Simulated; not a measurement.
# Settings compared: ZnCrF₆

Input:

```yaml
crystal:
  lattice:
    - [2.47542197, 4.28755072, 0.0]
    - [-2.47542197, 4.28755072, 0.0]
    - [0.0, -2.85836782, 4.56410827]
  atoms:
    - { symbol: F, position: [0.244, 0.624, 0.775] }
    - { symbol: F, position: [0.907, 0.244, 0.775] }
    - { symbol: F, position: [0.624, 0.907, 0.775] }
    - { symbol: F, position: [0.756, 0.376, 0.225] }
    - { symbol: F, position: [0.093, 0.756, 0.225] }
    - { symbol: F, position: [0.376, 0.093, 0.225] }
    - { symbol: Cr, position: [0.0, 0.0, 0.0] }
    - { symbol: Zn, position: [0.5, 0.5, 0.5] }
  symmetry: { tolerance: 0.0003 }
kpoints:
  mp_grid: { grid: [5, 5, 5], shift: [0, 0, 0] }
magnetization:
  spin_polarized: false
scf:
  occupations: { method: fermi_dirac }
hamiltonian:
  pseudopotentials: { kind: paw }
  xc: r2scan
basis:
  ecutwfc: 500
output:
  forces: true
  stress: true
  eigenvalues: true
relax:
  max_steps: 40
  cell: {}
```

Launch command:

```bash
dft run input.yaml --threads 1 --pin off --max-ram 2560MiB --backend cpu --events-out ev --progress --plain --runs-dir out
```

Origin of the cell: a known structure type with other elements, at an estimated volume, so it need not be a known compound.

The smearing width isn't typed, so it takes its default of 0.1 eV.

Output of this run (shortened):

```
Warning: crystal.lattice misses the space group found at crystal.symmetry.tolerance 3.0e-4 in a digit that the deck types, which is why this is a warning: making the lattice exact moves one o […]
Pseudopotentials: kind: paw
Pseudopotential: F, paw, valence charge 7, recommended cutoff 500 eV (meta_gga), F.paw
Pseudopotential: Cr, paw, valence charge 14, recommended cutoff 500 eV (meta_gga), Cr.paw
Pseudopotential: Zn, paw, valence charge 12, recommended cutoff 500 eV (meta_gga), Zn.paw
Functional definition: r2SCAN
  exchange = r2scan_x(k0 = k0, k1 = k1, a1 = a1)
  correlation = r2scan_c
Crystal: 8 atoms, lattice volume = 96.882 Å³
Basis set: ecut = 500 eV, 2471 PW (Γ), exchange–correlation on 160×160×160 points (64 copies of the dense FFT grid, shifted against one another)
Bands: 42, of which v1, the nominal top of the filled ones, is band 34 counted from 1 (33 counted from 0)
[… 12 lines left out …]
Initial density: superposition of atomic densities (neutral atoms: chi_scale 0, normalization atom), corrected by the library's trained network
Functional: x = r2scan, c = r2scan; τ floored in thin density (d = 2e-4 eV/Å³)
SCF iter   1: F=—  HF=-11569.498761 eV  Δρ=2.63e-2  dr2=7.36e-1  dr2_τ=2.62e-1
SCF iter   2: F=—  HF=-11569.538247 eV  Δρ=1.89e-2  dr2=3.62e-1  dr2_τ=7.62e-3
SCF iter   3: F=—  HF=-11569.501005 eV  Δρ=1.66e-2  dr2=3.12e-1  dr2_τ=5.51e-3
SCF iter   4: F=—  HF=-11569.462179 eV  Δρ=1.09e-2  dr2=1.23e-1  dr2_τ=3.65e-3
SCF iter   5: F=—  HF=-11569.450163 eV  Δρ=4.48e-3  dr2=9.18e-3  dr2_τ=8.61e-4
SCF iter   6: F=—  HF=-11569.448611 eV  Δρ=2.32e-3  dr2=1.76e-3  dr2_τ=2.63e-4
SCF iter   7: F=—  HF=-11569.448251 eV  Δρ=5.25e-4  dr2=9.18e-5  dr2_τ=9.33e-6
SCF iter   8: F=—  HF=-11569.448268 eV  Δρ=8.70e-5  dr2=5.00e-6  dr2_τ=3.88e-7
SCF iter   9: F=—  HF=-11569.448269 eV  Δρ=1.76e-5  dr2=1.11e-7  dr2_τ=1.16e-8
SCF iter  10: F=-11569.448269 eV  HF=-11569.448269 eV  Δρ=5.05e-6  dr2=7.66e-9  dr2_τ=7.73e-10
relax step   1: F+E_penalty+E_count = -11569.448269 eV  Δ(F+E_penalty+E_count) = +0.000e0 eV  max|allowed force component| = 5.134e-1 eV/Å  Δτ_max = 0.0000 Å  P = -6.221 GPa  Ω = 96.882 Å³  ( […]
relax step   2: F+E_penalty+E_count = -11569.593347 eV  Δ(F+E_penalty+E_count) = -1.451e-1 eV  max|allowed force component| = 2.143e-1 eV/Å  Δτ_max = 0.0493 Å  P = -3.320 GPa  Ω = 94.875 Å³ […]
relax step   3: F+E_penalty+E_count = -11569.632859 eV  Δ(F+E_penalty+E_count) = -3.951e-2 eV  max|allowed force component| = 7.088e-3 eV/Å  Δτ_max = 0.0276 Å  P = +0.459 GPa  Ω = 92.711 Å³ […]
relax step   4: F+E_penalty+E_count = -11569.634314 eV  Δ(F+E_penalty+E_count) = -1.455e-3 eV  max|allowed force component| = 1.358e-2 eV/Å  Δτ_max = 0.0111 Å  P = +0.113 GPa  Ω = 93.478 Å³ […]
relax step   5: F+E_penalty+E_count = -11569.634832 eV  Δ(F+E_penalty+E_count) = -5.184e-4 eV  max|allowed force component| = 5.721e-3 eV/Å  Δτ_max = 0.0213 Å  P = -0.052 GPa  Ω = 94.526 Å³ […]
relax step   6: F+E_penalty+E_count = -11569.634740 eV  Δ(F+E_penalty+E_count) = +9.200e-5 eV  max|allowed force component| = 1.386e-3 eV/Å  Δτ_max = 0.0042 Å  P = +0.006 GPa  Ω = 94.670 Å³ […]
relax step   7: F+E_penalty+E_count = -11569.632192 eV  Δ(F+E_penalty+E_count) = +2.548e-3 eV  max|allowed force component| = 1.640e-3 eV/Å  Δτ_max = 0.0000 Å  P = +0.027 GPa  Ω = 94.670 Å³  stress off target by 3.58e-2 GPa […]
SCF 7 converged in 9 iterations: F = -11569.632192 eV  dr2 = 2.33e-11
basis re-selected at this cell: Δ(F+E_penalty+E_count) = +2.548e-3 eV, ΔP = +0.021 GPa vs the last step (what re-selecting the basis moved, of the pressure what is left beyond the Pulay corre […]
SCF converged after 9 iterations
Free energy (F): -11569.632192 eV
Harris-Foulkes:  -11569.632192 eV  (|F-HF|=1.64e-11)
Internal energy: -11569.271579 eV  (E = F + TS)
E sigma→0 (E₀):  -11569.451886 eV
Entropy (-TS):   -0.360613 eV (-45.077 meV/atom)
Fermi energy:    4.496280 eV
--- Per-component energies (eV) ---
  E_band       = -666.492059
  E_kinetic    = 1712.205845
  E_local      = -7641.044139  (includes V_loc(G=0)·N_el)
  E_nonlocal   = 1140.689098
  E_hartree    = 3038.151309
  E_xc         = -730.944803
  E_vxc        = -941.424586  (∫ρ·V_xc dr)
  E_paw        = -4274.192157  (= ΣΔE_a)
  E_vpaw       = -1078.861600  (= ΣTr[D̂ρ^β])
  E_aug_tail   = 0.006240  (compensation charges beyond the density's cutoff)
  E_vtau       = 65.634478  (kinetic-family band-sum trace: ∫τ·v_τ [+ j·A + Jᵃ·Aᵃ] dr)
  E_ewald      = -4813.499676
  E_core_change = -0.643295  (= ΣΔE_core)
  E_smearing   = -0.360613  (= −TS)
  Σ components = -11569.632192   (vs F -11569.632192, Δ=0.00e0)
--- Forces (eV/Å), atoms counted from 1 ---
  atom   1  F      0.001469     0.000735    -0.001204
  atom   2  F     -0.001371     0.000905    -0.001204
  atom   3  F     -0.000098    -0.001640    -0.001204
  atom   4  F     -0.001469    -0.000735     0.001204
  atom   5  F      0.001371    -0.000905     0.001204
  atom   6  F      0.000098     0.001640     0.001204
  atom   7  Cr     0.000000     0.000000     0.000000
  atom   8  Zn    -0.000000     0.000000     0.000000
  max |Σ_I F_I| component: 1.52e-18 eV/Å
--- Stress (GPa, compression-positive) ---
        0.022210      -0.000003      -0.000000
        0.000003       0.022210      -0.000000
        0.000000      -0.000000       0.035844
  P = ⅓ Tr σ = 0.0268 GPa (0.268 kbar)
--- Relaxed structure (6 steps of the walk, 6 accepted, 1 SCFs on fresh bases) ---
  F+E_penalty+E_count = -11569.632192 eV   max|allowed force component| = 1.640e-3 eV/Å   (the final SCF, on the basis selected at the relaxed cell)
  cell:  # Å, volume = 94.6702 Å³
    - [2.479480, 4.294586, 3.167e-7]
    - [-2.479480, 4.294586, 3.167e-7]
    - [5.462e-17, -2.863058, 4.445300]
  atoms:
    - { symbol: F, position: [0.234579, 0.637506, 0.762691] }
    - { symbol: F, position: [0.890606, 0.234579, 0.762691] }
    - { symbol: F, position: [0.637506, 0.890606, 0.762691] }
    - { symbol: F, position: [0.765421, 0.362494, 0.237309] }
    - { symbol: F, position: [0.109394, 0.765421, 0.237309] }
    - { symbol: F, position: [0.362494, 0.109394, 0.237309] }
    - { symbol: Cr, position: [1.602e-19, 1.602e-19, 1.892e-19] }
    - { symbol: Zn, position: [0.5, 0.5, 0.500000] }
```

The same input was run again with these changes:

1. `hamiltonian.hubbard` default → { sites: [{ species: Cr, l: d, u_eff: 3.0 }], double_counting: fll }
2. `hamiltonian.xc` r2scan → rpbe
3. `hamiltonian.dispersion` default → d3bjatm; `hamiltonian.pseudopotentials` { kind: paw } → { kind: paw, source: jth }
4. `kpoints.mp_grid.shift` [0, 0, 0] → [0.5, 0.5, 0.5]

```tsv
run	end	SCF iterations	volume (Å³/atom)	max force component (eV/Å)	moment (μB)	ΔE(σ→0) (meV/atom)
base	converged	62	11.83	0.002	–	0
1	converged	87	11.84	0.001	–	–
2	converged	89	14.19	0.001	–	–
3	converged	147	12.16	0.000	–	–
4	converged	63	11.83	0.002	–	0.00
```

Energies are compared only where functional, datasets, charge and starting cell are the same.

Caveats of the base run: no spin polarisation, so a magnetic state may lie lower; the k mesh is coarse if the cell is a metal; the relaxation held the start's symmetry, so the end may be a saddle point.

Run 2: forces of this functional can be a tenth off on datasets made under PBE.
Run 3: the cutoff lies below the datasets' advice; the relaxed geometry lies near a switch of the dispersion coefficients.
Run 4: the k mesh keeps only part of the crystal's symmetry.

Time of the base run: 100 s on 1 thread of Arm Neoverse V2 (shared host), peak memory 0.72 GiB, from the program's own first density.
